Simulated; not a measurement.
## (110) slabs of diamond: levels below vacuum by thickness and ending

Calculated with an electronic-structure code (density functional theory, PAW, plane waves); no spin–orbit coupling unless a column names it. Both faces alike, 1×1 cell, over 10 Å of vacuum, atoms relaxed with PBEsol at the bulk lattice; levels by HSE06 on a 4×3×1 mesh. Either level can be a surface state, most often on bare faces.

| ending | thickness as cut (Å) | top filled level below vacuum (eV) | lowest empty level below vacuum (eV) | gap (eV) | PBEsol gap (eV) |
| --- | --- | --- | --- | --- | --- |
| F | 3.8 | 9.02 | 3.13 | 5.88 | 4.18 |
| F | 8.8 | 8.91 | 3.08 | 5.82 | 4.33 |
| F | 18.8 | 8.84 | 3.27 | 5.57 | 4.17 |
| H | 3.8 | 4.08 | 0.88 | 3.20 | 2.35 |
| H | 6.3 | 3.74 | 0.78 | 2.97 | 2.16 |
| H | 8.8 | 3.62 | 0.73 | 2.88 | 2.10 |
| H | 13.8 | 3.52 | 0.75 | 2.78 | 2.04 |
| H | 18.8 | 3.49 | 0.75 | 2.74 | 2.00 |
| OH | 6.3 | 6.00 | 0.71 | 5.29 | 3.82 |
| OH | 13.8 | 5.97 | 0.60 | 5.37 | 3.94 |
| OH | 18.8 | 5.96 | 0.62 | 5.33 | 3.92 |

**Question.** Estimate the row for the slab of 13.8 Å, ending F.

**Answer.** The run gave: ending F; thickness as cut (Å) 13.8; top filled level below vacuum (eV) 8.87; lowest empty level below vacuum (eV) 3.22; gap (eV) 5.65; PBEsol gap (eV) 4.22.

**Question.** Fit the gaps of the slabs ending H to E∞ + A/d.

**Answer.** Least squares in 1/d over d = 3.8, 6.3, 8.8, 13.8, 18.8 Å gives E∞ = 2.62 eV and A = 2.2 eV·Å (residual 0.00 eV): the gap widens as the film thins, more slowly than the 1/d² of a well with hard walls would over this range.

**Question.** How does the ending shift the ionisation potential?

**Answer.** H 3.69 eV, OH 5.98 eV, F 8.91 eV (means over thickness). The ending sets the surface dipole, which moves the levels against vacuum: by 5.22 eV between H and F. Surface states can also set the top filled level.

Timing: 24 of the runs behind this (inputs of 2 to 40 atoms) needed 2 s to 1.7 min of wall time each (median 11 s), on 7 to 8 threads of Arm Neoverse V2 (where recorded), plus one NVIDIA GB300 GPU for 16 of the runs. Among them: PBEsol single point (2 atoms), 2 s on one NVIDIA GB300 GPU, with 8 threads; HSE06 single point (12 runs, 2 to 40 atoms), 4 s to 1.7 min each on 7 to 8 threads, plus one NVIDIA GB300 GPU for 8 of the runs. The times give a sense of scale, and aren't a controlled comparison. Some hosts were shared, and the program was a development build.
